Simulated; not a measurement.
# TlPdSe2: reading a single point

```
CELL_PARAMETERS angstrom
0.00252 5.97194 0.00968
5.98277 0.00252 0.00011
2.99254 2.97760 -5.91912
ATOMIC_POSITIONS crystal
Se 0.30979 0.37485 0.78240
Se 0.67371 0.11977 0.22510
Se 0.89421 0.89356 0.75256
Se 0.11333 0.61780 0.23946
Tl 0.50431 0.52743 0.01944
Tl 0.28412 0.75457 0.49795
Pd 0.99704 0.99611 0.01716
Pd 0.71600 0.24796 0.49226
```

Method: revPBE, with U_eff = 0.57 eV on Pd d (all-electron-ortho-atomic projectors), no spin polarisation; PAW, plane waves to 420 eV, 4×4×3 (shifted by 0, 0, 0.5 steps) mesh, gaussian occupations (width 0.0109 eV), atoms fixed.

Forces: The largest is on Se1: 3.04 eV/Å, components (-1.77, 2.35, -0.78). It makes 81° with the line to a nearest neighbour, Pd7 at 2.40 Å.
Charges: Bader charges in e: Tl +0.62, Pd +0.05, Se -0.39 to -0.22. In the mean Tl gives up most and Se takes most.
Electronic structure: It is a metal, with about 6.1 states/eV a cell as the mean within 0.25 eV of the Fermi level, mostly Se p (49 %) and Pd d (40 %).
Contacts: Se–Pd at 2.26 Å: least valence density 0.77 e/Å³ and ELF 0.34 there. Se–Tl at 2.42 Å: least valence density 0.62 e/Å³ and ELF 0.41 there. Both are smooth PAW fields, read partly inside the augmentation spheres.
Stress: The pressure is 7.6 GPa (compression positive), so with the atoms held at these fractions the cell would first expand; the forces are large, so a full relaxation may end otherwise. The principal stresses 3.5, 8.9, 10.5 GPa differ, so its shape would change too.

Origin: a cell with some sites substituted, so it need not be a known compound. Caveats: many states at the Fermi level without spin polarisation, so a magnetic state may lie lower; the k mesh is coarse if the cell is a metal; a Hubbard term without moments, so a magnetic state may lie lower; atoms or cell far from equilibrium; forces of this functional can be a tenth off on these datasets.

Timing: the run behind this (8 atoms in its input) took 1.7 min of wall time on 2 threads (processor not recorded). The program was a development build.
